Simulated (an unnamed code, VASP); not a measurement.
**Fe in VASP and in the unnamed code**

```xyz
2
Lattice="0.0000 2.3459 2.3459 2.3459 0.0000 2.3459 2.3459 2.3459 0.0000" Properties=species:S:1:pos:R:3 pbc="T T T"
Fe    0.5865    0.5865    0.5865
Fe    4.1054    4.1054    4.1054
```

Alike in both runs: task single point; functional LDA; k mesh 13 × 13 × 13; occupations fermi-dirac, width 0.1 eV; no spin polarisation.

```csv
,VASP,unnamed code
version,VASP 6.6.1,unnamed code
potentials or method,"VASP PAW LDA potentials, release 64 (Fe)","plane waves (420 eV) with PAW, scalar-relativistic"
plane-wave cutoff (eV),520,420
valence electrons in the cell,16,32
```

The unnamed code gave:

```
pressure (GPa) : 8.4
```

Question: What did VASP give for the same quantities?

Answer: Pressure (GPa): 5.7.

The two sets of potentials don't hold the same shells in valence. The unnamed code warned: «pseudo_functional_mismatch».

Caveats: the run has no spin polarisation. Spin polarisation is off, so any magnetic state and its effect on volume and gap are missing.

Cost of the runs:

|  | VASP | unnamed code |
| --- | --- | --- |
| wall time | not given | 1.2 s |
| run on | 1 core | 2 threads |
| processor | Intel Xeon 6975P-C (Granite Rapids) | Arm Neoverse V1 |
| launch command | `mpirun -np 1 vasp_std > vasp.out` | not recorded |

Each run was timed once on a host shared with other jobs, which can slow it. A run may also have computed things that aren't shown. The unnamed code was a development build.
